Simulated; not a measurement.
SiHg and its competing phases

Theory: DFT PBE, scalar-relativistic, plane waves, PAW. Settings: cutoff 420 eV, Γ-centred meshes spaced at most about 0.3 Å⁻¹, and about 0.25 Å⁻¹ or finer for metals (2π included), Gaussian smearing. No spin polarisation.

Formation energies are uncorrected and refer to the elements' standard structures at the same level. The references include crystalline Hg.

Temperature and zero-point effects are left out. These runs have no spin–orbit coupling, which can matter for Hg.

The competitors are the elements and 1 reference phase of this chemical system (from databases or known types: Si3Hg), relaxed at the same level; other known phases may be missing.

The candidate was reached from: MnCo type (Pm-3m).

```
CELL_PARAMETERS angstrom
3.44929 0.00000 0.00000
0.00000 3.44929 0.00000
0.00000 0.00000 3.44929
ATOMIC_POSITIONS crystal
Si 0.00000 0.00000 0.00000
Hg 0.50000 0.50000 0.50000
```

Q: Where does it stand against these competitors?

A: Not stable. Its formation energy is 0.641 eV/atom. The lowest competing mixture at this composition is this:

```csv
phase,space group,source,share of atoms,ΔE_f (eV/atom)
Si,-,element,0.5000,-0.0005
Hg,-,element,0.5000,-0.0188
```

The lowest database cells of Si (-0.0005) and Hg (-0.0188) lie slightly below the reference, hence the non-zero entries.

The mixture lies at -0.010 eV/atom, and the candidate lies 0.65 eV/atom above it. The candidate matches no cell in the subsets of the Crystallography Open Database and the Materials Project at hand. A phase this far over the hull is unlikely to be made. It has the caesium chloride type.
